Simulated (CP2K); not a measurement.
**TiP under changes of volume**

One of the cells (21.376 Å³/atom); the others are scaled copies at fixed shape and fractional positions:

```
CELL_PARAMETERS angstrom
3.92487 0.00000 0.00000
1.96243 3.39903 0.00000
1.96243 1.13301 3.20464
ATOMIC_POSITIONS crystal
Ti 0.50000 0.50000 0.50000
P 0.25000 0.25000 0.25000
```

The cell was built by a generator and needn't be a form met in nature.

* Program: CP2K 2026.2
* Functional: LDA
* Potentials or basis: GTH_POTENTIALS Ti GTH-PADE-q12, P GTH-PADE-q5; TZVP-MOLOPT-PBE-GTH basis
* Density cutoff: 6123 eV
* k mesh: 8 × 8 × 8
* Occupations: fermi-dirac, width 0.1 eV
* Spin: no spin polarisation

```csv
volume (Å³/atom),energy over the lowest point (meV/atom),pressure (GPa)
20.094,0.00,0.6
20.521,1.50,-1.4
20.949,8.14,-3.2
21.376,19.42,-4.8
21.804,34.89,-6.3
22.231,54.14,-7.6
22.659,?,?
```

What does the run at 22.659 Å³/atom give?

Energy over the lowest point 76.79 meV/atom; pressure -8.8 GPa.

Worked out: A Birch-Murnaghan fit of order 3 (a polynomial in V^(-2/3)) to the other rows has its minimum at 20.19 Å³/atom with B0 = V·E''(V) = 98 GPa and B' = 3.8. It gives 76.85 meV/atom at 22.659 Å³/atom, against the run's 76.79, and -dE/dV = -9.1 GPa, against -8.8.

Energies are extrapolated to zero smearing.

Caveats: the basis of atomic orbitals isn't converged, which shifts pressures, moduli and gaps.

Timing: 7 timed runs behind this (LDA single point; inputs of 2 atoms) took 32 to 52 s of wall time each (median 45 s), on one thread of Arm Neoverse V1. Launch command: `OMP_NUM_THREADS=1 cp2k.psmp -i tip_eos.inp -o tip_eos.out`. The hosts were shared with other jobs.
